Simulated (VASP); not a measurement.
# InGaAs2 (Ima2) in VASP: relaxation of cell and atoms with PBEsol

Aim: the relaxation of cell and atoms of InGaAs2 with PBEsol.

Everything below comes from runs of VASP 6.6.1. Logs are shortened: lines on timing, memory, paths and dates and some standing lists are left out, and cuts for length are marked.

### Step 1. The crystal as given

The structure is orthorhombic, space group Ima2 (No. 46). Conventional cell: a = 8.281 Å, b = 8.281 Å, c = 11.711 Å, α = 90.00°, β = 90.00°, γ = 90.00°. Around In (site symmetry m) lie 4 As at 2.54 Å. In (site symmetry 2) is surrounded by 4 As at 2.54 Å. Ga (site symmetry m) has 4 As at 2.54 Å as nearest neighbours. Ga (site symmetry 2) is surrounded by 4 As at 2.54 Å. As (site symmetry m) is surrounded by 3 In at 2.54 Å and 1 Ga at 2.54 Å. Around As (site symmetry m) lie 1 In at 2.54 Å and 3 Ga at 2.54 Å. Around As (site symmetry 1) lie 2 In at 2.54 Å and 2 Ga at 2.54 Å.

The cell comes from a database or a generator and needn't be the stable form of this composition.

### Step 2. Relaxation of cell and atoms, PBEsol

Contents of INCAR:

```
SYSTEM = InGaAs2
  PREC = Accurate
  ENCUT = 520
  EDIFF = 1E-6
  ISMEAR = 0
  SIGMA = 0.03
  LREAL = .FALSE.
  LASPH = .TRUE.
  NELM = 80
  ALGO = Normal
  ISIF = 3
  LWAVE = .FALSE.
  LCHARG = .FALSE.
  GGA = PS
  IBRION = 2
  NSW = 40
  EDIFFG = -0.02
```

Contents of KPOINTS:

```
regular mesh
0
G
  4 4 4
  0 0 0
```

Contents of POSCAR:

```
InGaAs2
1.0
    0.0000000000      5.8555000000      5.8555000000
    5.8555000000      0.0000000000      5.8555000000
    5.8555000000      5.8555000000      0.0000000000
In Ga As
4 4 8
Direct
    0.0000000000      0.0000000000      0.0000000000
    0.0000000000      0.5000000000      0.0000000000
    0.5000000000      0.0000000000      0.0000000000
    0.5000000000      0.5000000000      0.5000000000
    0.0000000000      0.0000000000      0.5000000000
    0.0000000000      0.5000000000      0.5000000000
    0.5000000000      0.0000000000      0.5000000000
    0.5000000000      0.5000000000      0.0000000000
    0.1250000000      0.1250000000      0.1250000000
    0.1250000000      0.1250000000      0.6250000000
    0.1250000000      0.6250000000      0.1250000000
    0.1250000000      0.6250000000      0.6250000000
    0.6250000000      0.1250000000      0.1250000000
    0.6250000000      0.1250000000      0.6250000000
    0.6250000000      0.6250000000      0.1250000000
    0.6250000000      0.6250000000      0.6250000000
```

Potentials or basis: VASP PAW PBE potentials, release 64 (In_d, Ga_d, As).

Started as:

```
$ cat potpaw_PBE.64/In_d/POTCAR potpaw_PBE.64/Ga_d/POTCAR potpaw_PBE.64/As/POTCAR > POTCAR
$ mpirun -np 1 vasp_std > vasp.out
```

OUTCAR:

```text
SYSTEM = InGaAs2
   PREC = Accurate
   ENCUT = 520
   EDIFF = 1E-6
   ISMEAR = 0
   LREAL = .FALSE.
   LASPH = .TRUE.
   NELM = 80
   ISIF = 3
   GGA = PS
   IBRION = 2
   NSW = 40
   EDIFFG = -0.02

 ion  position               nearest neighbor table
   1  0.000  0.000  0.000-   9 2.54  10 2.54  11 2.54  13 2.54
   2  0.000  0.500  0.000-   9 2.54  11 2.54  12 2.54  15 2.54
   3  0.500  0.000  0.000-   9 2.54  13 2.54  14 2.54  15 2.54
   4  0.500  0.500  0.500-  12 2.54  14 2.54  15 2.54  16 2.54
   5  0.000  0.000  0.500-   9 2.54  10 2.54  12 2.54  14 2.54
   6  0.000  0.500  0.500-  10 2.54  11 2.54  12 2.54  16 2.54
[... 8 lines left out ...]
  15  0.625  0.625  0.125-   2 2.54   3 2.54   4 2.54   8 2.54
  16  0.625  0.625  0.625-   4 2.54   6 2.54   7 2.54   8 2.54

  LATTYP: Found a face centered cubic cell.
 ALAT       =    11.7110000000

  Lattice vectors:

 A1 = (   0.0000000000,   5.8555000000,   5.8555000000)
 A2 = (   5.8555000000,   0.0000000000,   5.8555000000)
 A3 = (   5.8555000000,   5.8555000000,   0.0000000000)

Analysis of symmetry for initial positions (statically):
=====================================================================
 Subroutine PRICEL returns:
 Original cell was already a primitive cell.

 Routine SETGRP: Setting up the symmetry group for a
 face centered cubic supercell.

 Subroutine GETGRP returns: Found  4 space group operations
 (whereof  2 operations were pure point group operations)
 out of a pool of 48 trial point group operations.

The static configuration has the point symmetry C_1h.
 The point group associated with its full space group is C_2v.

Analysis of symmetry for dynamics (positions and initial velocities):
=====================================================================
 Subroutine PRICEL returns:
 Original cell was already a primitive cell.

 Routine SETGRP: Setting up the symmetry group for a
 face centered cubic supercell.

 Subroutine GETGRP returns: Found  4 space group operations
 (whereof  2 operations were pure point group operations)
 out of a pool of 48 trial point group operations.

The dynamic configuration has the point symmetry C_1h.
 The point group associated with its full space group is C_2v.

 Subroutine INISYM returns: Found  4 space group operations
 (whereof  2 operations are pure point group operations),
 and found     1 'primitive' translations

----------------------------------------------------------------------------------------

                                     Primitive cell

  volume of cell :     401.5337

  direct lattice vectors                    reciprocal lattice vectors
     0.000000000  5.855500000  5.855500000    -0.085389804  0.085389804  0.085389804
     5.855500000  0.000000000  5.855500000     0.085389804 -0.085389804  0.085389804
     5.855500000  5.855500000  0.000000000     0.085389804  0.085389804 -0.085389804

  length of vectors
     8.280927514  8.280927514  8.280927514     0.147899480  0.147899480  0.147899480

  position of ions in fractional coordinates (direct lattice)
     0.000000000  0.000000000  0.000000000
     0.000000000  0.500000000  0.000000000
     0.500000000  0.000000000  0.000000000
     0.500000000  0.500000000  0.500000000
     0.000000000  0.000000000  0.500000000
     0.000000000  0.500000000  0.500000000
[... 8 lines left out ...]
     0.625000000  0.625000000  0.125000000
     0.625000000  0.625000000  0.625000000

  ion indices of the primitive-cell ions
   primitive index   ion index
                 1           1
                 2           2
                 3           3
                 4           4
                 5           5
                 6           6
[... 8 lines left out ...]
                15          15
                16          16

----------------------------------------------------------------------------------------

 KPOINTS: regular mesh

Automatic generation of k-mesh.
 Grid dimensions read from file:
 generate k-points for:    4    4    4

 Generating k-lattice:

  Cartesian coordinates                     Fractional coordinates (reciprocal lattice)
    -0.021347451  0.021347451  0.021347451     0.250000000  0.000000000  0.000000000
     0.021347451 -0.021347451  0.021347451     0.000000000  0.250000000  0.000000000
     0.021347451  0.021347451 -0.021347451     0.000000000  0.000000000  0.250000000

  Length of vectors
     0.036974870  0.036974870  0.036974870

  Shift w.r.t. Gamma in fractional coordinates (k-lattice)
     0.000000000  0.000000000  0.000000000

 Subroutine IBZKPT returns following result:
 ===========================================

 Found     18 irreducible k-points:

 Following reciprocal coordinates:
            Coordinates               Weight
  0.000000  0.000000  0.000000      1.000000
  0.250000  0.000000  0.000000      4.000000
  0.000000  0.000000  0.250000      4.000000
  0.500000  0.000000  0.000000      2.000000
  0.000000  0.000000  0.500000      2.000000
  0.250000  0.250000  0.000000      2.000000
[... 10 lines left out ...]
 -0.250000  0.500000  0.250000      4.000000
  0.250000 -0.250000  0.500000      2.000000
   k-points           NKPTS =     18   k-points in BZ     NKDIM =     18   number of bands    NBANDS=     86
   number of dos      NEDOS =    301   number of ions     NIONS =     16
   total plane-waves  NPLWV = 262144
   dimension x,y,z NGX =    64 NGY =   64 NGZ =   64
   dimension x,y,z NGXF=   128 NGYF=  128 NGZF=  128
   ions per type =               4   4   8
   NGX,Y,Z   is equivalent  to a cutoff of  12.85, 12.85, 12.85 a.u.
   NGXF,Y,Z  is equivalent  to a cutoff of  25.70, 25.70, 25.70 a.u.
 SYSTEM =  InGaAs2
   PREC   = accura    normal or accurate (medium, high low for compatibility)
   ISTART =      0    job   : 0-new  1-cont  2-samecut
   ICHARG =      2    charge: 1-file 2-atom 10-const
   ISPIN  =      1    spin polarized calculation?
   LNONCOLLINEAR =      F non collinear calculations
   LSORBIT =      F    spin-orbit coupling
   LASPH  =      T    aspherical Exc in radial PAW
   ENCUT  =  520.0 eV  38.22 Ry    6.18 a.u.  15.40 15.40 15.40*2*pi/ulx,y,z
   NELM   =     80;   NELMIN=  2; NELMDL= -5     # of ELM steps
   EDIFF  = 0.1E-05   stopping-criterion for ELM
   LREAL  =      F    real-space projection
   EDIFFG = -.2E-01   stopping-criterion for IOM
   NSW    =     40    number of steps for IOM
   IBRION =      2    ionic relax: 0-MD 1-quasi-New 2-CG
   NFREE  =      1    steps in history (QN), initial steepest desc. (CG)
   ISIF   =      3    stress and relaxation
   ISYM   =      2    0-nonsym 1-usesym 2-fastsym
   POTIM  = 0.5000    time-step for ionic-motion
   TEBEG  =    0.0;   TEEND  =   0.0 temperature during run
   PSTRESS=    0.0 pullay stress
   NELECT =     144.0000    total number of electrons
   NUPDOWN=      -1.0000    fix difference up-down
   EMIN   =  10.00;   EMAX   =-10.00  energy-range for DOS
   EFERMI =   0.00;   METHOD = LEGACY
   ISMEAR =     0;   SIGMA  =   0.03  broadening in eV -4-tet -1-fermi 0-gaus
   EFERMI_NEDOS =   21; number of points for ismear=-14 and -15
   IALGO  =     38    algorithm
   IMIX   =      4    mixing-type and parameters
     AMIX     =   0.40;   BMIX     =  1.00
     AMIX_MAG =   1.60;   BMIX_MAG =  1.00
  volume/ion in A,a.u.               =      25.10       169.36
  Fermi-wavevector in a.u.,A,eV,Ry     =   1.163112  2.197964 18.406375  1.352830
  Thomas-Fermi vector in A             =   2.299666
   LORBIT       =      0    0 simple, 1 ext, 2 COOP (PROOUT), +10 PAW based schemes
   GGA     = PS    functional components
   LHFCALC =     F    Hartree Fock is set to
   AEXX    =    0.0000 exact exchange contribution
   IVDW    =     0    specifies the selected vdW correction
   LEPSILON=     F    determine dielectric tensor
   LRPA    =     F    only Hartree local field effects (RPA)
 conjugate gradient relaxation of ions
 non-spin polarized calculation
 Gauss-broadening in eV      SIGMA  =   0.03
  energy-cutoff  :      520.00
  volume of cell :      401.53
 maximum number of plane-waves:     10850
 NGX is ok and might be reduce to    64
   NGX = 31   NGY = 31   NGZ = 31

--------------------------------------- Ionic step        1  -------------------------------------------

 number of electron     144.0000004 magnetization

 Free energy of the ion-electron system (eV)
  ---------------------------------------------------
  ext. energy  EPLUGINS =         0.00000000
  ---------------------------------------------------
  free energy    TOTEN  =       -69.32658119 eV

  energy without entropy =      -69.32586106  energy(sigma->0) =      -69.32622112

------------------------ aborting loop because EDIFF is reached ----------------------------------------

  FORCE on cell =-STRESS in cart. coord.  units (eV):
  Direction    XX          YY          ZZ          XY          YZ          ZX
  --------------------------------------------------------------------------------------
  -------------------------------------------------------------------------------------
  Total        3.9023803      3.9023803      3.9724288     -0.0369071     -0.0000000     -0.0000000
  in kB       15.5710617     15.5710617     15.8505651     -0.1472648     -0.0000000     -0.0000000
  external PRESSURE =      15.6642295 kB  Pullay stress =       0.0000000 kB
[... 335 lines left out ...]
  energy  without entropy=      -69.9011781394  energy(sigma->0) =      -69.90140496

--------------------------------------- Ionic step        8  -------------------------------------------

 number of electron     144.0000044 magnetization

 Free energy of the ion-electron system (eV)
  ---------------------------------------------------
  ext. energy  EPLUGINS =         0.00000000
  ---------------------------------------------------
  free energy    TOTEN  =       -69.90189313 eV

  energy without entropy =      -69.90143205  energy(sigma->0) =      -69.90166259

 E-fermi :   4.0367     XC(G=0):  -9.4577

 val. band max:        4.0255297794   @ k =   0.0000   0.0000   0.0000
 cond. band min:       4.0477733673   @ k =   0.0000   0.0000   0.0000
 fundamental gap:      0.0222435880
 Fermi energy:         4.0366523942

 k-point     1 :       0.0000    0.0000    0.0000
  band No.  band energies     occupation
      1     -10.8515      2.00000
      2     -10.8512      2.00000
      3     -10.8492      2.00000
      4     -10.8382      2.00000
      5     -10.8183      2.00000
      6     -10.8065      2.00000
[... 1555 lines left out ...]
     83       7.5175      0.00000
     84       7.5175      0.00000
 [bands above 84 left out]

------------------------ aborting loop because EDIFF is reached ----------------------------------------

  FORCE on cell =-STRESS in cart. coord.  units (eV):
  Direction    XX          YY          ZZ          XY          YZ          ZX
  --------------------------------------------------------------------------------------
  -------------------------------------------------------------------------------------
  Total        0.0523364      0.0523364      0.0043174      0.0772117     -0.0000000     -0.0000000
  in kB        0.2060958      0.2060958      0.0170017      0.3040524     -0.0000000     -0.0000000
  external PRESSURE =       0.1430644 kB  Pullay stress =       0.0000000 kB
[... 31 lines left out ...]
  FREE ENERGIE OF THE ION-ELECTRON SYSTEM (eV)
  ---------------------------------------------------
  free  energy   TOTEN  =       -69.9018931315 eV

  energy  without entropy=      -69.9014320482  energy(sigma->0) =      -69.90166259

 reached required accuracy - stopping structural energy minimisation
```

Run time: 70 min. Hardware: 1 thread of AMD EPYC 9R14 (Zen 4), shared host; peak memory 0.92 GiB.

Results:

```yaml
Free_energy: -69.9019 eV
Relaxed_volume: 25.43 Å³/atom
Relaxed_cell: a = 8.314 Å, b = 8.314 Å, c = 8.326 Å, α = 59.95°, β = 59.95°, γ = 60.05°
Space_group_after_relaxing_to_0.05_Å: Ima2 (No. 46)
Energy_gained_by_relaxing: 36.0 meV/atom
Ionic_steps: 8
Pressure_after_relaxing: 0.0 GPa
Largest_force_after_relaxing: 0.009 eV/Å
Band_gap_on_the_k_mesh: 0.02 eV, direct
```

Forces in eV/Å, atoms in the order of the input:
```
In   0.002  0.002  0.000
In   0.000  0.000 -0.006
In   0.000  0.000 -0.006
In  -0.002 -0.002  0.000
Ga   0.004  0.004  0.000
Ga   0.000  0.000 -0.004
Ga   0.000  0.000 -0.004
Ga  -0.004 -0.004  0.000
As  -0.005 -0.005  0.002
As   0.002  0.002  0.002
As   0.007 -0.004  0.003
As  -0.007  0.004  0.003
As  -0.004  0.007  0.003
As   0.004 -0.007  0.003
As   0.005  0.005  0.002
As  -0.002 -0.002  0.002
```

Step by step:
```
step  energy change (eV)  largest force (eV/Å)  pressure (GPa)  volume (Å³)
   1              0.0000                1.3703            1.57       401.53
   2             -0.4497                0.5283           -1.07       415.96
   3             -0.4661                0.3838           -1.57       419.29
   4             -0.5718                0.1168            0.03       406.88
   5             -0.5718                0.1154            0.07       406.79
   6             -0.5746                0.0474            0.00       407.02
   7             -0.5751                0.0327           -0.03       407.14
   8             -0.5753                0.0090            0.01       406.86
```

Final structure:
```
In Ga As
1.0
     0.00206    5.88546    5.87292
     5.88546    0.00206    5.87292
     5.88752    5.88752    0.00000
In Ga As
4 4 8
Direct
  0.99995 0.99995 0.99899
  0.00074 0.50074 0.99926
  0.50074 0.00074 0.99926
  0.49995 0.49995 0.50112
  0.99984 0.99984 0.50037
  0.00011 0.50011 0.49989
  0.50011 0.00011 0.49989
  0.49984 0.49984 0.99994
  0.11966 0.11966 0.14086
  0.12958 0.12958 0.61109
  0.13500 0.61512 0.13484
  0.11512 0.63500 0.61505
  0.61512 0.13500 0.13484
  0.63500 0.11512 0.61505
  0.61966 0.61966 0.11983
  0.62958 0.62958 0.62974
```

Caveat: the PAW data sets were made with another functional, which shifts forces and pressure a little; spin-orbit coupling is left out, which moves the levels of the heavy elements.
